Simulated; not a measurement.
## Equation of state of lithium, 9R

Theory: DFT, PBEsol, plane waves (420 eV) with PAW, scalar-relativistic. The PAW files were generated under PBE, with cores re-solved for the functional.

The cell is scaled uniformly from the relaxed one, with fractional coordinates and shape fixed. Energies are extrapolated to zero smearing, pressures are those at the given smearing. Magnetic state: spin not included.

```json
{"V (Å³/atom)": "17.787", "E − E₀ (meV/atom)": "14.8", "P (GPa)": "2.17"}
{"V (Å³/atom)": "18.596", "E − E₀ (meV/atom)": "6.2", "P (GPa)": "1.32"}
{"V (Å³/atom)": "19.404", "E − E₀ (meV/atom)": "1.5", "P (GPa)": "0.61"}
{"V (Å³/atom)": "20.213", "E − E₀ (meV/atom)": "0.0", "P (GPa)": "0.02"}
{"V (Å³/atom)": "21.021", "E − E₀ (meV/atom)": "1.3", "P (GPa)": "-0.49"}
{"V (Å³/atom)": "21.830", "E − E₀ (meV/atom)": "4.9", "P (GPa)": "-0.91"}
{"V (Å³/atom)": "22.638", "E − E₀ (meV/atom)": "10.5", "P (GPa)": "-1.26"}
```

(1) Fit a third-order Birch-Murnaghan equation.

Results:

(1) V₀ = 20.21 Å³/atom, B₀ = 13.6 GPa, B₀′ = 3.3.

Cost: 7 timed runs behind this (PBEsol equation of state; inputs of 3 atoms) took 3.4 to 4.2 s of wall time each (median 3.9 s), on 2 threads of Arm Neoverse V1. The hosts were shared, so the times are rough. The program was a development build.
